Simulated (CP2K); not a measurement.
Runs of CP2K 2026.2 on TiP. It takes space group C2/m (No. 12, monoclinic). Conventional cell: a = 4.308 Å, b = 3.858 Å, c = 4.693 Å, α = 90.00°, β = 114.93°, γ = 90.00°. Around Ti (site symmetry 2/m) lie 2 P at 2.35 Å. Around P (site symmetry 2/m) lie 2 Ti at 2.35 Å. The cell was built by a generator and needn't be a form met in nature.

```tsv
potentials or basis	gap on the mesh (eV)	pressure (GPa)
POTENTIAL_UZH Ti GTH-PBE0-q12, P GTH-PBE0-q5; DZVP-MOLOPT-SR-GTH basis	none	-4.2
POTENTIAL_UZH Ti GTH-SCAN-q12, P GTH-SCAN-q5; DZVP-MOLOPT-SR-GTH basis	none	(b)
GTH_POTENTIALS Ti GTH-BLYP-q12, P GTH-BLYP-q5; DZVP-MOLOPT-SR-GTH basis	none	(a)
GTH_POTENTIALS Ti GTH-PBE-q12, P GTH-PBE-q5; DZVP-MOLOPT-SR-GTH basis	none	-2.2
GTH_POTENTIALS Ti GTH-PADE-q12, P GTH-PADE-q5; DZVP-MOLOPT-SR-GTH basis	none	-3.7
```

Alike in all rows: task single point; level PBE; no spin polarisation; cell as given; k mesh 10 × 10 × 6; smearing fermi-dirac 0.05 eV.

Fill in the values left out.

(a) -2.1; (b) -2.7.

Caveats: the basis of atomic orbitals isn't converged, which shifts pressures, moduli and gaps; the potentials were made for another functional, which shifts forces and pressure (some runs).

A gap of «none» marks a metal or a gap under the smearing width.

Cost: 5 timed runs behind this (PBE single point; inputs of 2 atoms) took 41 to 45 s of wall time each (median 42 s), on one thread of Arm Neoverse V2. Launch command: `OMP_NUM_THREADS=1 cp2k.psmp -i tip_scf.inp -o tip_scf.out`. The hosts were shared, so the times are rough.
